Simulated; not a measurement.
## Migration: Mg started in the widest void in zincblende BN, 65 atoms, charge +2

Level of theory: DFT, PBEsol, PAW, plane waves.

Command:

```sh
dft run in.yaml --threads 8 --pin off --max-ram 118750MiB --runs-dir r --events-out ev --progress --plain --backend cuda --devices 0, --max-vram 170GiB
```

The input less its lattice and atoms:

```yaml
crystal:
  symmetry: { detect: false }
kpoints:
  mp_grid: { grid: [1, 1, 1], shift: [0.25, 0.25, 0.25] }
hamiltonian:
  xc: pbesol
total_charge: 2
scf:
  occupations: { method: fermi_dirac, width: 0.01 }
neb:
  images: 5
  f_tol: 0.06
  max_iterations: 90
  relax_end_points: true
```

First end, relaxed:

```xyz
65
Lattice="7.2116 0.0000 0.0000 0.0000 7.2116 0.0000 0.0000 0.0000 7.2116" Properties=species:S:1:pos:R:3 pbc="T T T"
B     0.0016    7.2096    7.2097
B     7.1891    7.1855    3.6036
B     7.1891    3.6034    7.1857
B     7.1896    3.6239    3.6240
B     3.6070    7.1855    7.1856
B     3.6274    7.1860    3.6240
B     3.6274    3.6238    7.1862
B     3.7585    3.7550    3.7551
B     1.7881    1.7844    7.1845
B     1.6620    1.6588    3.7393
B     1.8078    5.4349    7.1866
B     1.7909    5.4366    3.6238
B     5.4386    1.8042    7.1866
B     5.4402    1.7873    3.6238
B     5.4145    5.4109    0.0001
B     5.4414    5.4378    3.6059
B     1.7881    7.1843    1.7846
B     1.8078    7.1864    5.4351
B     1.6622    3.7391    1.6590
B     1.7909    3.6237    5.4367
B     5.4386    7.1864    1.8044
B     5.4145    0.0000    5.4110
B     5.4402    3.6237    1.7875
B     5.4414    3.6057    5.4380
B     7.1879    1.7844    1.7846
B     7.1900    1.8042    5.4352
B     7.1901    5.4349    1.8044
B     0.0036    5.4109    5.4111
B     3.7427    1.6585    1.6586
B     3.6273    1.7873    5.4367
B     3.6273    5.4365    1.7875
B     3.6093    5.4378    5.4380
N     0.9056    0.9019    0.9021
N     0.8528    0.8492    4.5652
N     0.8529    4.5649    0.8495
N     0.9079    4.5106    4.5107
N     4.5686    0.8492    0.8494
N     4.5142    0.9043    4.5107
N     4.5142    4.5105    0.9045
N     4.5732    4.5696    4.5698
N     2.7075    2.7038    0.8290
N     2.7141    2.7105    4.5876
N     2.7106    6.3124    0.8927
N     2.7111    6.3141    4.5222
N     6.3161    2.7069    0.8928
N     6.3178    2.7075    4.5222
N     6.3164    6.3127    0.9024
N     6.3174    6.3138    4.5130
N     2.7075    0.8288    2.7039
N     2.7106    0.8926    6.3126
N     2.7140    4.5874    2.7106
N     2.7111    4.5220    6.3143
N     6.3161    0.8926    2.7071
N     6.3163    0.9022    6.3129
N     6.3178    4.5220    2.7077
N     6.3174    4.5128    6.3140
N     0.8325    2.7039    2.7041
N     0.8962    2.7069    6.3126
N     0.8962    6.3125    2.7071
N     0.9059    6.3127    6.3129
N     4.5911    2.7105    2.7107
N     4.5257    2.7075    6.3143
N     4.5256    6.3141    2.7077
N     4.5165    6.3138    6.3140
Mg    2.7150    2.7111    2.7114
```

The last end differs by the jump below and was relaxed too.

Atom 65 (Mg) jumps. The converged band:

| image | path length (Å) | energy (eV) | x of the mover (Å) | y (Å) | z (Å) |
| --- | --- | --- | --- | --- | --- |
| 0 | 0.00 | 0.000 | 2.715 | 2.711 | 2.711 |
| 1 | 0.35 | 0.367 | 2.598 | 2.594 | 2.594 |
| 2 | 0.70 | 1.322 | 2.432 | 2.428 | 2.428 |
| 3 | 1.06 | 1.912 | 2.240 | 2.236 | 2.236 |
| 4 | 1.38 | 1.437 | 2.063 | 2.059 | 2.059 |
| 5 | 1.71 | 0.687 | 1.912 | 1.909 | 1.909 |
| 6 | 2.04 | 0.388 | 1.805 | 1.802 | 1.802 |

Highest image (3):

```
B N Mg
1.0
     7.21159    0.00000    0.00000
     0.00000    7.21159    0.00000
     0.00000    0.00000    7.21159
B N Mg
32 32 1
Direct
  0.00234 0.00183 0.00186
  0.99720 0.99670 0.50126
  0.99720 0.50123 0.99673
  0.98925 0.50678 0.50681
  0.50175 0.99670 0.99673
  0.50728 0.98876 0.50680
  0.50728 0.50678 0.98878
  0.50110 0.50060 0.50062
  0.25255 0.25204 0.99132
  0.23924 0.23875 0.54429
  0.25123 0.75488 0.99483
  0.24748 0.75166 0.50398
  0.75540 0.25074 0.99483
  0.75216 0.24698 0.50398
  0.75173 0.75124 0.99857
  0.74961 0.74911 0.49971
  0.25255 0.99131 0.25207
  0.25123 0.99480 0.75491
  0.23924 0.54426 0.23877
  0.24748 0.50395 0.75169
  0.75540 0.99480 0.25075
  0.75173 0.99854 0.75125
  0.75216 0.50395 0.24701
  0.74961 0.49968 0.74914
  0.99181 0.25204 0.25207
  0.99531 0.25074 0.75491
  0.99531 0.75488 0.25075
  0.99904 0.75124 0.75125
  0.54476 0.23874 0.23877
  0.50447 0.24698 0.75168
  0.50447 0.75166 0.24701
  0.50019 0.74911 0.74914
  0.13151 0.13101 0.13104
  0.11799 0.11749 0.63728
  0.11799 0.63727 0.11752
  0.12358 0.62696 0.62699
  0.63776 0.11749 0.11751
  0.62748 0.12308 0.62699
  0.62748 0.62696 0.12311
  0.62373 0.62323 0.62326
  0.38498 0.38448 0.09769
  0.37380 0.37330 0.62821
  0.37728 0.87425 0.12347
  0.37571 0.87186 0.62816
  0.87476 0.37678 0.12347
  0.87237 0.37522 0.62816
  0.87743 0.87692 0.12530
  0.87440 0.87390 0.62598
  0.38498 0.09766 0.38449
  0.37728 0.12344 0.87427
  0.37380 0.62818 0.37332
  0.37571 0.62814 0.87189
  0.87476 0.12344 0.37681
  0.87743 0.12527 0.87695
  0.87237 0.62814 0.37524
  0.87440 0.62595 0.87393
  0.09818 0.38448 0.38451
  0.12395 0.37678 0.87427
  0.12395 0.87426 0.37681
  0.12578 0.87692 0.87695
  0.62868 0.37329 0.37332
  0.62864 0.37522 0.87189
  0.62864 0.87186 0.37524
  0.62645 0.87390 0.87393
  0.31060 0.31008 0.31011
```

**Question.** What are the barriers forward and back?

**Answer.** 1.912 eV forward and 1.524 eV back, at the single k point (¼, ¼, ¼) without its symmetry partners and without charge corrections. The two differ because the ends are different sites or relaxed into different distortions; from the lower end the barrier is the larger one. The one k point singles out an axis, so the ends can be distorted along it and jumps that symmetry makes equal can differ. The highest image climbed; that it is a first-order saddle isn't proved.

Time: 17 s of wall time on one NVIDIA GB200 with 8 processor threads, on a host shared with other runs; peak host memory 1.8 GiB.
